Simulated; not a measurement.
Free-standing sheet of GdTeCl, relaxed with PBE+U+D3(BJ):

```yaml
crystal:
  lattice:
    - [4.07058, 0.00000, 0.00000]
    - [-2.03529, 3.52523, 0.00000]
    - [0.00000, 0.00000, 32.00000]
  periodic: [true, true, false]
  atoms:
    - { symbol: Gd, position: [0.00000, 0.00000, 0.49872] }
    - { symbol: Te, position: [0.33333, 0.66667, 0.55673] }
    - { symbol: Cl, position: [0.33333, 0.66667, 0.44455] }
```

All runs: unnamed code, plane waves and PAW. First level: PBE+U+D3(BJ), scalar-relativistic. Settings: cutoff 420 eV, Γ-centred mesh 9×9×1 on the computed 3-atom cell, Gaussian smearing of 0.02 eV; U_eff Gd 6.00 eV on the f shells (Löwdin-orthogonalised atomic orbitals); collinear spin with starting moments 7.7 0.0 0.0 μB. No periodic images along c.

| Property | Result |
| --- | --- |
| Band gap on the sampled k points | 1.04 eV |
| Least direct gap | 1.35 eV |
| Ionisation potential from the Kohn-Sham band edge | 5.90 eV (top face), 5.23 eV (bottom face) |
| Electron affinity from the Kohn-Sham band edge | 4.86 eV (top face), 4.19 eV (bottom face) |
| Nature of the gap | between opposite spins; within one spin it is 1.20 eV (up) and 1.52 eV (down) at most |
| Moment | 7.00 μB per cell |

Task: What does r2SCAN give at the same atoms (9×9×1 mesh, 500 eV)?

Result: Band gap on the sampled k points 1.32 eV; least direct gap 1.64 eV; ionisation potential from the Kohn-Sham band edge 6.26 eV (top face), 5.39 eV (bottom face); electron affinity from the Kohn-Sham band edge 4.94 eV (top face), 4.07 eV (bottom face); nature of the gap between opposite spins; within one spin it is 1.44 eV (up) and 1.68 eV (down) at most; moment 7.00 μB per cell.

The state reached may not be the lowest one. Spin-orbit coupling is left out, which matters for the bands of heavy elements. Without a Hubbard U the f levels lie too near the Fermi level, so gaps, band edges and the localisation of f electrons are unreliable. The sheet is a generated trial structure of the 1H type, which may not exist. An odd k mesh misses the midpoints of the zone's edges, so a slab's gap and band edges read on it can be off. Semilocal functionals without U can misjudge the magnetic state of such a slab.

Wall time of the runs with 3 atoms in the input: PBE+U+D3(BJ) cell relaxation, 30 s; r2SCAN single point, 53 s. They ran on 4 threads of Arm Neoverse V2. Launch command: `dft run input.yaml --threads 4 --pin off --max-ram 10240MiB --backend cpu --events-out ev --progress --plain --runs-dir out`. Each time covers all that its run computed. The hosts were shared, and the program was a development build.
